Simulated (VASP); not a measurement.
# TiO₂: deformation potentials

TiO₂, P4_2/mnm (no. 136), 6 atoms in the cell. PBE, deformation potentials by finite strains; PAW potentials Ti_sv, O (PBE set).

Variation: hydrostatic, xx, zz deformation; Step (strain; for the hydrostatic kind the relative change of volume): 0.01; Strains: hydrostatic, xx, zz.

## Input

INCAR.step1:
```
SYSTEM = TiO2
ALGO = Normal ; EDIFF = 1E-8
EDIFFG = -0.001 ; EFERMI = MIDGAP
ENCUT = 520 ; GGA = PE
IBRION = 2 ; ISIF = 3
ISMEAR = 0 ; LASPH = .TRUE.
LCHARG = .FALSE. ; LREAL = .FALSE.
LWAVE = .FALSE. ; NELM = 100
NSW = 60 ; PREC = Accurate
SIGMA = 0.01
```

INCAR.step2, as INCAR.step1 but for:
```
- EDIFFG = -0.001
- IBRION = 2
- ISIF = 3
- NSW = 60
+ ISYM = 0
+ NBANDS = 32
```

INCAR.step3, as INCAR.step2 but for:
```
- ISYM = 0
- NBANDS = 32
+ EDIFFG = -0.001
+ IBRION = 2
+ ISIF = 2
+ NSW = 40
```

INCAR.step4, as INCAR.step3 but for:
```
- EDIFFG = -0.001
- IBRION = 2
- ISIF = 2
- NSW = 40
+ ICORELEVEL = 1
+ NBANDS = 32
```

KPOINTS.step1:
```
k-points
0
Gamma
  7 7 10
```

KPOINTS.step2:
```
k-points
0
Gamma
  6 6 8
```

KPOINTS.step3:
```
k-points
0
Gamma
  5 5 8
```

KPOINTS_OPT:
```
Gamma, valence top, conduction bottom
3
Reciprocal
 0.0000000000  0.0000000000  0.0000000000 1
 0.0000000000  0.0000000000  0.0000000000 1
 0.0000000000  0.0000000000  0.0000000000 1
```

POSCAR.step1:
```
TiO2
1.0
    4.5998373239      0.0000000000      0.0000000000
    0.0000000000      4.5998373239      0.0000000000
    0.0000000000      0.0000000000      2.9592135600
Ti O
2 4
Direct
    0.0000000000      0.0000000000      0.5000000000
    0.5000000000      0.5000000000      0.0000000000
    0.3043213200      0.3043213200      0.5000000000
    0.1956786800      0.8043213200      0.0000000000
    0.8043213200      0.1956786800      0.0000000000
    0.6956786800      0.6956786800      0.5000000000
```

POSCAR.step2:
```
Ti O
 1.0000000000000000
     4.6462827251766363    0.0000000000000000    0.0000000000000000
    -0.0000000000000000    4.6462827251766363    0.0000000000000000
     0.0000000000000000    0.0000000000000000    2.9677281220002576
 Ti  O
   2   4
Direct
  0.0000000000000000  0.0000000000000000  0.5000000000000000
  0.5000000000000000  0.5000000000000000  0.0000000000000000
  0.3050098555871676  0.3050098555871676  0.5000000000000000
  0.1949901444128324  0.8050098555871676  0.0000000000000000
  0.8050098555871676  0.1949901444128324  0.0000000000000000
  0.6949901444128324  0.6949901444128324  0.5000000000000000
```

POSCAR.step3:
```
Ti O
 1.0000000000000000
     4.6308209001176479    0.0000000000000000    0.0000000000000000
    -0.0000000000000000    4.6308209001176479    0.0000000000000000
     0.0000000000000000    0.0000000000000000    2.9578521640013253
 Ti  O
   2   4
Direct
  0.0000000000000000  0.0000000000000000  0.5000000000000000
  0.5000000000000000  0.5000000000000000  0.0000000000000000
  0.3050098555871676  0.3050098555871676  0.5000000000000000
  0.1949901444128324  0.8050098555871678  0.0000000000000000
  0.8050098555871678  0.1949901444128324  0.0000000000000000
  0.6949901444128324  0.6949901444128324  0.5000000000000000
```

POSCAR.step4:
```
Ti O
   1.00000000000000
     4.6308209001176479    0.0000000000000000    0.0000000000000000
     0.0000000000000000    4.6308209001176479    0.0000000000000000
     0.0000000000000000    0.0000000000000000    2.9578521640013253
  Ti              O
     2     4
Direct
     0.0000000000000000    0.0000000000000000    0.5000000000000000
     0.5000000000000000    0.5000000000000000    0.0000000000000000
     0.3046076864560680    0.3046076864560680    0.5000000000000000
     0.1953923135439320    0.8046076864560679    0.0000000000000000
     0.8046076864560679    0.1953923135439320    0.0000000000000000
     0.6953923135439321    0.6953923135439321    0.5000000000000000
```

POSCAR.step5:
```
Ti O
 1.0000000000000000
     4.6617961756470390    0.0000000000000000    0.0000000000000000
    -0.0000000000000000    4.6617961756470390    0.0000000000000000
     0.0000000000000000    0.0000000000000000    2.9776370547866327
 Ti  O
   2   4
Direct
  0.0000000000000000  0.0000000000000000  0.5000000000000000
  0.5000000000000000  0.5000000000000000  0.0000000000000000
  0.3050098555871675  0.3050098555871675  0.5000000000000000
  0.1949901444128324  0.8050098555871676  0.0000000000000000
  0.8050098555871676  0.1949901444128324  0.0000000000000000
  0.6949901444128322  0.6949901444128322  0.5000000000000000
```

POSCAR.step6:
```
Ti O
   1.00000000000000
     4.6617961756470390    0.0000000000000000    0.0000000000000000
     0.0000000000000000    4.6617961756470390    0.0000000000000000
     0.0000000000000000    0.0000000000000000    2.9776370547866327
  Ti              O
     2     4
Direct
     0.0000000000000000    0.0000000000000000    0.5000000000000000
     0.5000000000000000    0.5000000000000000    0.0000000000000000
     0.3054260091355798    0.3054260091355798    0.5000000000000000
     0.1945739908644201    0.8054260091355798    0.0000000000000000
     0.8054260091355798    0.1945739908644201    0.0000000000000000
     0.6945739908644202    0.6945739908644202    0.5000000000000000
```

POSCAR.step7:
```
Ti O
 1.0000000000000000
     4.5998198979248697    0.0000000000000000    0.0000000000000000
     0.0000000000000000    4.6462827251766363    0.0000000000000000
     0.0000000000000000    0.0000000000000000    2.9677281220002576
 Ti  O
   2   4
Direct
  0.0000000000000000  0.0000000000000000  0.5000000000000000
  0.5000000000000000  0.5000000000000000  0.0000000000000000
  0.3050098555871676  0.3050098555871676  0.5000000000000000
  0.1949901444128324  0.8050098555871676  0.0000000000000000
  0.8050098555871676  0.1949901444128324  0.0000000000000000
  0.6949901444128324  0.6949901444128324  0.5000000000000000
```

POSCAR.step8:
```
Ti O
   1.00000000000000
     4.5998198979248697    0.0000000000000000    0.0000000000000000
     0.0000000000000000    4.6462827251766363    0.0000000000000000
     0.0000000000000000    0.0000000000000000    2.9677281220002576
  Ti              O
     2     4
Direct
     0.0000000000000000    0.0000000000000000    0.5000000000000000
     0.5000000000000000    0.5000000000000000    0.0000000000000000
     0.3024762740245880    0.3067405412599259    0.5000000000000000
     0.1975237259754119    0.8067405412599259    0.0000000000000000
     0.8024762740245881    0.1932594587400741    0.0000000000000000
     0.6975237259754119    0.6932594587400741    0.5000000000000000
```

POSCAR.step9:
```
Ti O
 1.0000000000000000
     4.6927455524284030    0.0000000000000000    0.0000000000000000
     0.0000000000000000    4.6462827251766363    0.0000000000000000
     0.0000000000000000    0.0000000000000000    2.9677281220002576
 Ti  O
   2   4
Direct
  0.0000000000000000  0.0000000000000000  0.5000000000000000
  0.5000000000000000  0.5000000000000000  0.0000000000000000
  0.3050098555871676  0.3050098555871676  0.5000000000000000
  0.1949901444128324  0.8050098555871676  0.0000000000000000
  0.8050098555871676  0.1949901444128324  0.0000000000000000
  0.6949901444128322  0.6949901444128324  0.5000000000000000
```

POSCAR.step10:
```
Ti O
   1.00000000000000
     4.6927455524284030    0.0000000000000000    0.0000000000000000
     0.0000000000000000    4.6462827251766363    0.0000000000000000
     0.0000000000000000    0.0000000000000000    2.9677281220002576
  Ti              O
     2     4
Direct
     0.0000000000000000    0.0000000000000000    0.5000000000000000
     0.5000000000000000    0.5000000000000000    0.0000000000000000
     0.3071549593926168    0.3037063325160663    0.5000000000000000
     0.1928450406073831    0.8037063325160663    0.0000000000000000
     0.8071549593926167    0.1962936674839336    0.0000000000000000
     0.6928450406073833    0.6962936674839337    0.5000000000000000
```

POSCAR.step11:
```
Ti O
 1.0000000000000000
     4.6462827251766363    0.0000000000000000    0.0000000000000000
     0.0000000000000000    4.6462827251766363    0.0000000000000000
     0.0000000000000000    0.0000000000000000    2.9380508407802548
 Ti  O
   2   4
Direct
  0.0000000000000000  0.0000000000000000  0.5000000000000000
  0.5000000000000000  0.5000000000000000  0.0000000000000000
  0.3050098555871676  0.3050098555871676  0.5000000000000000
  0.1949901444128324  0.8050098555871676  0.0000000000000000
  0.8050098555871676  0.1949901444128324  0.0000000000000000
  0.6949901444128324  0.6949901444128324  0.5000000000000000
```

POSCAR.step12:
```
Ti O
   1.00000000000000
     4.6462827251766363    0.0000000000000000    0.0000000000000000
     0.0000000000000000    4.6462827251766363    0.0000000000000000
     0.0000000000000000    0.0000000000000000    2.9380508407802548
  Ti              O
     2     4
Direct
     0.0000000000000000    0.0000000000000000    0.5000000000000000
     0.5000000000000000    0.5000000000000000    0.0000000000000000
     0.3045700342610319    0.3045700342610319    0.5000000000000000
     0.1954299657389682    0.8045700342610318    0.0000000000000000
     0.8045700342610318    0.1954299657389682    0.0000000000000000
     0.6954299657389682    0.6954299657389682    0.5000000000000000
```

POSCAR.step13:
```
Ti O
 1.0000000000000000
     4.6462827251766363    0.0000000000000000    0.0000000000000000
     0.0000000000000000    4.6462827251766363    0.0000000000000000
     0.0000000000000000    0.0000000000000000    2.9974054032202604
 Ti  O
   2   4
Direct
  0.0000000000000000  0.0000000000000000  0.5000000000000000
  0.5000000000000000  0.5000000000000000  0.0000000000000000
  0.3050098555871676  0.3050098555871676  0.5000000000000000
  0.1949901444128324  0.8050098555871676  0.0000000000000000
  0.8050098555871676  0.1949901444128324  0.0000000000000000
  0.6949901444128324  0.6949901444128324  0.5000000000000000
```

POSCAR.step14:
```
Ti O
   1.00000000000000
     4.6462827251766363    0.0000000000000000    0.0000000000000000
     0.0000000000000000    4.6462827251766363    0.0000000000000000
     0.0000000000000000    0.0000000000000000    2.9974054032202604
  Ti              O
     2     4
Direct
     0.0000000000000000    0.0000000000000000    0.5000000000000000
     0.5000000000000000    0.5000000000000000    0.0000000000000000
     0.3053889986053926    0.3053889986053926    0.5000000000000000
     0.1946110013946074    0.8053889986053926    0.0000000000000000
     0.8053889986053926    0.1946110013946074    0.0000000000000000
     0.6946110013946074    0.6946110013946074    0.5000000000000000
```

Commands (each step's output is kept before the next begins):
```
cat potpaw_PBE.64/Ti_sv/POTCAR potpaw_PBE.64/O/POTCAR > POTCAR
cp INCAR.step1 INCAR
cp KPOINTS.step1 KPOINTS
cp POSCAR.step1 POSCAR
mpirun -np 2 vasp_std > vasp.out
cp CONTCAR POSCAR
cp INCAR.step2 INCAR
cp KPOINTS.step2 KPOINTS
cp POSCAR.step2 POSCAR
mpirun -np 2 vasp_std > vasp.out
cp INCAR.step3 INCAR
cp KPOINTS.step3 KPOINTS
cp POSCAR.step3 POSCAR
mpirun -np 2 vasp_std > vasp.out
cp INCAR.step4 INCAR
cp POSCAR.step4 POSCAR
mpirun -np 2 vasp_std > vasp.out
cp INCAR.step3 INCAR
cp POSCAR.step5 POSCAR
mpirun -np 2 vasp_std > vasp.out
cp INCAR.step4 INCAR
cp POSCAR.step6 POSCAR
mpirun -np 2 vasp_std > vasp.out
cp INCAR.step3 INCAR
cp POSCAR.step7 POSCAR
mpirun -np 2 vasp_std > vasp.out
cp INCAR.step4 INCAR
cp POSCAR.step8 POSCAR
mpirun -np 2 vasp_std > vasp.out
cp INCAR.step3 INCAR
cp POSCAR.step9 POSCAR
mpirun -np 2 vasp_std > vasp.out
cp INCAR.step4 INCAR
cp POSCAR.step10 POSCAR
mpirun -np 2 vasp_std > vasp.out
cp INCAR.step3 INCAR
cp POSCAR.step11 POSCAR
mpirun -np 2 vasp_std > vasp.out
cp INCAR.step4 INCAR
cp POSCAR.step12 POSCAR
mpirun -np 2 vasp_std > vasp.out
cp INCAR.step3 INCAR
cp POSCAR.step13 POSCAR
mpirun -np 2 vasp_std > vasp.out
cp INCAR.step4 INCAR
cp POSCAR.step14 POSCAR
mpirun -np 2 vasp_std > vasp.out
```

## Result

- Gap deformation potential per relative change of volume (eV): -0.81
- The same for the direct gap at Gamma per relative change of volume (eV): -0.81
- Gap deformation potential per strain xx, mean over the states that are equal without strain (eV): 0.12
- The same for the direct gap at Gamma per strain xx, mean over the states that are equal without strain (eV): 0.12
- Gap deformation potential per strain zz, mean over the states that are equal without strain (eV): -2.73
- The same for the direct gap at Gamma per strain zz, mean over the states that are equal without strain (eV): -2.73

Shift of the valence top, mean over its states that are equal at rest, against the deepest core levels (eV):

| k point | per relative change of volume | per strain xx | per strain zz |
|---|---|---|---|
| 0.000 0.000 0.000 | 2.13 | 0.48 | 5.54 |

Shift of the conduction bottom, mean over its states that are equal at rest, against the deepest core levels (eV):

| k point | per relative change of volume | per strain xx | per strain zz |
|---|---|---|---|
| 0.000 0.000 0.000 | 1.33 | 0.60 | 2.81 |

Limits: Shifts of single edges take the deepest core levels as the reference, which a strain moves a little too.

VASP 6.6.1 took 1126 s on 2 cores (Intel Xeon Platinum 8259CL @ 2.50GHz (Skylake/Cascade Lake)), a shared host.
